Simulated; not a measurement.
Theory: DFT PBE, scalar-relativistic, plane waves, PAW. Cutoff 420 eV, Γ-centred meshes of about 0.25 Å⁻¹ or finer for metals and 0.3 Å⁻¹ for insulators (2π included), Gaussian smearing. No spin polarisation.

These are static total energies at zero pressure.

Two forms of In₃AuF₃ were relaxed alike.

1.

Space group Pmmm (No. 47). a = 4.327 Å, b = 4.578 Å, c = 7.931 Å, α = 90.00°, β = 90.00°, γ = 90.00°
```csv
atom,site,symmetry,x,y,z
In,2t,mm2,0.5000,0.5000,0.2862
In,1a,mmm,0.0000,0.0000,0.0000
Au,1g,mmm,0.0000,0.5000,0.5000
F,1f,mmm,0.5000,0.5000,0.0000
F,2s,mm2,0.5000,0.0000,0.2184
```

2.

Space group Pm-3m (No. 221). a = 5.280 Å, b = 5.280 Å, c = 5.280 Å, α = 90.00°, β = 90.00°, γ = 90.00°
```tsv
atom	site	symmetry	x	y	z
In	3d	4/mm.m	0.5000	0.0000	0.0000
Au	1a	m-3m	0.0000	0.0000	0.0000
F	3c	4/mm.m	0.0000	0.5000	0.5000
```

Problem. Which is lower in energy, and by how much?

Solution. Cell 2 is lower, by 49 meV/atom. Cell 1 has space group Pmmm (No. 47), 22.4 Å³/atom and no gap on its mesh; cell 2 has space group Pm-3m (No. 221), 21.0 Å³/atom and no gap. Counting F atoms around Au and In (those within 1.25 times the shortest such distance or 1.15 times the sum of covalent radii; a plus sign parts nearer from farther groups; the shortest distance is added where it is long for a bond; a slash parts the counts of unlike sites), cell 1 has In 3/4+4 from 2.8 Å, Au 8+4 from 3.9 Å and cell 2 has In 4 from 2.6 Å, Au 12 from 3.7 Å. The denser one is the lower, and pressure would at first widen the difference. In cell 1, In on a site of symmetry mm2 is surrounded by 3 F at 2.27–2.35 Å and 2 Au at 2.75 Å; Au is surrounded by 4 In at 2.75 Å; F on a site of symmetry mmm has 2 In at 2.27 Å, 4 F at 2.87 Å and 4 In at 3.15 Å; 2 more sites not described. In cell 2, around In lie 2 Au at 2.64 Å and 4 F at 2.64 Å; around Au lie 6 In at 2.64 Å; F is surrounded by 4 In at 2.64 Å. Both come from trial cells of a structure search, whose lowest cell (Cm, 23.1 Å³/atom) lies 83 meV/atom below the lower of the two.

These runs have no spin–orbit coupling, which can matter for Au. In Pmmm, Pm-3m an odd number of electrons in the primitive cell allows no gap without spin; a larger cell or a magnetic state could open one. A magnetic state wasn't ruled out in cells without spin, among them Pm-3m. Trial moments fell under 0.15 μB along the way in Pmmm and Pm-3m; another start might hold them. With atoms moved at random, cell 2 (by 83 meV/atom) fell into a lower structure. Cell 1 had no clear such test and can be a saddle point. Some structure types and database cells were kept out of the candidates from the start, so a known form may be missing.

Wall time of the runs, where recorded: PBE single point (4 runs, 7 atoms), 18 to 56 s each on one thread; PBE phonon run, 1.7 min on 3 threads; PBE cell relaxation (3 runs, 7 atoms), 37 s to 7.7 min each on one thread. They ran on Arm Neoverse V1. Launch command of the longest: `dft run input.yaml --threads 1 --pin off --max-ram 2560MiB --backend cpu --events-out ev --progress --plain --runs-dir out`. Each time covers all that its run computed. The hosts were shared with other jobs. The program was a development build.
